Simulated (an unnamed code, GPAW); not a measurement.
HgF₂: PBE in single-zeta orbitals, run from Python

These are simulated results from GPAW 26.7.0, not measurements. The cell was built from a prototype and was relaxed with r2SCAN in plane waves (unnamed code). It may be hypothetical. It is a single sheet, repeated along a and b, with vacuum along c. All runs are without spin polarisation.

In-plane lattice: a = 3.373 Å, b = 3.373 Å, γ = 120.0°; thickness between the outer nuclei 2.57 Å. Hg has 6 F at 2.33 Å; F has 3 Hg at 2.33 Å.

The basis is minimal: single zeta, one radial function for each shell that the log's basis lists. It describes the filled bands fairly and the empty ones poorly.

The script, run.py:

```python
import json
from ase import Atoms
from gpaw import GPAW, PW, FermiDirac

atoms = Atoms(['Hg', 'F', 'F'],
              cell=[[3.373409, -0.0, 0.0], [-1.686704, 2.921457, 0.0], [0.0, 0.0, 28.342432]],
              scaled_positions=[[0.333333, 0.666667, 0.317545], [0.666667, 0.333333, 0.362908], [0.666667, 0.333333, 0.272182]],
              pbc=True)
calc = GPAW(mode='lcao', basis='sz(dzp)', h=0.2, xc='PBE', kpts={'size': (6, 6, 1), 'gamma': True},
            occupations=FermiDirac(0.02), maxiter=100, legacy_gpaw=True, txt='gpaw.txt')
atoms.calc = calc
res = {'energy': atoms.get_potential_energy(force_consistent=True)}
res['electrons'] = calc.get_number_of_electrons()
res['k'] = calc.get_ibz_k_points().tolist()
res['levels'] = [calc.get_eigenvalues(kpt=i).tolist() for i in range(len(res['k']))]
points = [[0.0, 0.0, 0.0], [0.5, 0.0, 0.0], [0.333333, 0.333333, 0.0]]
bands = calc.fixed_density(kpts=points, symmetry='off', txt='bands.txt')
res['points'] = [bands.get_eigenvalues(kpt=i).tolist() for i in range(len(points))]
json.dump(res, open('results.json', 'w'))
print('free energy (eV):', round(res['energy'], 5))
```

Command: `python run.py`.

The log gpaw.txt, trimmed of paths, versions and times, then the last line on the terminal. An iter line gives the energy in eV and the logarithms of the changes of orbitals (plane waves alone) and density (c: converged):

```
___ ___ ___ _ _ _
 |   |   |_  | | | |

 | | | | | . | | | |

 |__ |  _|___|_____|  26.7.0
 |___|_|

Input parameters:
  basis: sz(dzp)
  h: 0.2
  kpts: {gamma: True,
         size: (6, 6, 1)}
  maxiter: 100
  mode: lcao
  occupations: {fixmagmom: False,
                name: fermi-dirac,
                width: 0.02}
  xc: PBE

System changes: positions, numbers, cell, pbc, initial_charges, initial_magmoms

Initialize ...

species:
  Hg:
    name:    Mercury
    Z:       80.0
    valence: 18
    core:    62
    charge:  0.0  # [|e|]
    compensation charges:
      type: gauss
      rc: 0.41  # [Å]
      lmax: 2
    cutoffs:
      filter: 2.17  # [Å]
      core: 2.06  # [Å]
    projectors
    | kind |    occ | energy [eV] | rcut [Å] |

    |------|--------|-------------|----------|

    |   6s |  2.000 |      -6.783 |    1.307 |

    |   5p |  6.000 |     -66.572 |    1.291 |

    |   6p |  0.000 |      -1.056 |    1.291 |

    |   5d | 10.000 |      -9.891 |    1.302 |

    |    s |        |      20.429 |    1.307 |

    |    d |        |      17.320 |    1.302 |

    LCAO basis set for Hg:
      Name: sz(dzp)
      Number of radial functions: 4
      Number of spherical harmonics: 12
        l=0, rc=7.9688 Bohr: 6s-sz confined orbital
        l=1, rc=3.3594 Bohr: 5p-sz confined orbital
        l=1, rc=12.7031 Bohr: 6p-sz confined orbital
        l=2, rc=5.3594 Bohr: 5d-sz confined orbital
      Number of RI-basis functions 0

  F:
    name:    Fluorine
    Z:       9.0
    valence: 7
    core:    2
    charge:  0.0  # [|e|]
    compensation charges:
      type: gauss
      rc: 0.20  # [Å]
      lmax: 2
    cutoffs:
      filter: 1.14  # [Å]
      core: 0.74  # [Å]
    projectors
    | kind |    occ | energy [eV] | rcut [Å] |

    |------|--------|-------------|----------|

    |   2s |  2.000 |     -29.898 |    0.635 |

    |   2p |  5.000 |     -11.110 |    0.635 |

    |    s |        |      -2.687 |    0.635 |

    |    p |        |      16.102 |    0.635 |

    |    d |        |       0.000 |    0.635 |

    LCAO basis set for F:
      Name: sz(dzp)
      Number of radial functions: 2
      Number of spherical harmonics: 4
        l=0, rc=3.8594 Bohr: 2s-sz confined orbital
        l=1, rc=4.8750 Bohr: 2p-sz confined orbital
      Number of RI-basis functions 0

Reference energy: -538583.940298  # eV

Spin-paired calculation

Convergence criteria:
 Maximum [total energy] change in last 3 cyles: 0.0005 eV / valence electron
 Maximum integral of absolute [dens]ity change: 0.0001 electrons / valence electron
 Maximum integral of absolute [eigenst]ate change: 4e-08 eV^2 / valence electron
 Maximum number of scf [iter]ations: 100
 (Square brackets indicate name in SCF output, whereas a 'c' in
 the SCF output indicates the quantity has converged.)

Symmetries present (total): 1

  ( 1  0  0)
  ( 0  1  0)
  ( 0  0  1)

36 k-points: 6 x 6 x 1 Monkhorst-Pack grid + [1/12,1/12,0.000000]
20 k-points in the irreducible part of the Brillouin zone
       k-points in crystal coordinates                weights
   0:     0.00000000    0.00000000    0.00000000          1/36
   1:     0.00000000    0.16666667    0.00000000          2/36
   2:     0.00000000    0.33333333    0.00000000          2/36
   3:     0.00000000    0.50000000    0.00000000          1/36
   4:     0.16666667   -0.33333333    0.00000000          2/36
   5:     0.16666667   -0.16666667    0.00000000          2/36
   6:     0.16666667    0.00000000    0.00000000          2/36
   7:     0.16666667    0.16666667    0.00000000          2/36
   8:     0.16666667    0.33333333    0.00000000          2/36
   9:     0.16666667    0.50000000    0.00000000          2/36
          ...
  19:     0.50000000    0.50000000    0.00000000          1/36

Wave functions: LCAO
  Diagonalizer: Serial LAPACK
  Atomic Correction: dense with blas
  Data-type: complex

Occupation numbers: Fermi-Dirac:
  width: 0.0200  # eV

Eigensolver
   LCAO using direct dense diagonalizer

Densities:
  Coarse grid: 16*16*140 grid
  Fine grid: 32*32*280 grid
  Total Charge: 0.000000

Density mixing:
  Method: separate
  Backend: msr1
  Linear mixing parameter: 0.05
  old densities: 10
  Width of damping distribution: 1.1
  Damping of long wavelength oscillations: 20

Hamiltonian:
  XC and Coulomb potentials evaluated on a 32*32*280 grid
  Using the PBE Exchange-Correlation functional
  Interpolation: tri-quintic (5. degree polynomial)
  Poisson solver: FastPoissonSolver using
    Stencil: 8*3+1=25 point O(h^6) finite-difference Laplacian
    FFT axes: [np.int64(0), np.int64(1), np.int64(2)]
    FST axes: []

XC parameters: PBE with 2 nearest neighbor stencil

Total number of cores used: 1

Number of atoms: 3
Number of atomic orbitals: 20
Number of bands in calculation: 20
Number of valence electrons: 32
Bands to converge: occupied
Positions:
   0 Hg    -0.000001    1.947639    8.999998    ( 0.0000,  0.0000,  0.0000)
   1 F      1.686706    0.973818   10.285695    ( 0.0000,  0.0000,  0.0000)
   2 F      1.686706    0.973818    7.714300    ( 0.0000,  0.0000,  0.0000)

Unit cell:
           periodic     x           y           z      points  spacing
  1. axis:    yes    3.373409   -0.000000    0.000000    16     0.1826
  2. axis:    yes   -1.686704    2.921457    0.000000    16     0.1826
  3. axis:    yes    0.000000    0.000000   28.342432   140     0.2024

  Lengths:   3.373409   3.373408  28.342432
  Angles:   90.000000  90.000000 120.000000

Effective grid spacing dv^(1/3) = 0.1983

iter:   1    -6.742099        c
iter:   2    -6.308738        c -1.17
iter:   3    -4.847439        c -1.21
iter:   4    -4.779701        c -1.92
iter:   5    -4.776721        c -2.16
iter:   6    -4.776308c       c -3.10
iter:   7    -4.776288c       c -3.53
iter:   8    -4.776282c       c -4.05c

Converged after 8 iterations.

Energy contributions relative to reference atoms: (reference = -538583.940298)

Kinetic:        +86.081668
Potential:      -74.739780
External:        +0.000000
XC:             -17.171936
Entropy (-ST):   -0.000000
Local:           +1.053766
SIC:             +0.000000
--------------------------
Free energy:     -4.776282
Extrapolated:    -4.776282

Showing only first 2 kpts
 Kpt  Band  Eigenvalues  Occupancy
  0    14     -7.29125    2.00000
  0    15     -7.28532    2.00000
  0    16     -5.33581    0.00000
  0    17      0.20181    0.00000

  1    14     -7.31982    2.00000
  1    15     -7.15387    2.00000
  1    16     -4.67649    0.00000
  1    17      0.96096    0.00000

Fermi level: -5.75933

Gap: 1.318 eV
Transition (v -> c):
  (s=0, k=14, n=15, [0.33, 0.33, 0.00]) -> (s=0, k=0, n=16, [0.00, 0.00, 0.00])
Direct/indirect transitions are different
Direct gap: 1.950 eV
Transition at: (s=0, k=0, n=15, [0.00, 0.00, 0.00])

free energy (eV): -4.77628
```

The gap in the log is over the mesh alone; results.json adds the listed points. PBE in single-zeta orbitals gives a gap of 1.32 eV. On the same cell, plane-wave PBE (unnamed code, 12×12×1 k points and the special points) gives a gap of 1.43 eV and r2SCAN a gap of 1.82 eV; on shared hosts these took about 13 and 33 core-seconds on the 3-atom cell. Spin-orbit coupling, left out in all these runs, can cut or reorder the gap by tenths of an eV, up to about 1 eV with Pb or Bi.

Spin-orbit coupling is left out; in compounds of Pb, Bi, Tl or Hg it can lower a gap by up to about 1 eV, split its edges or invert the bands.
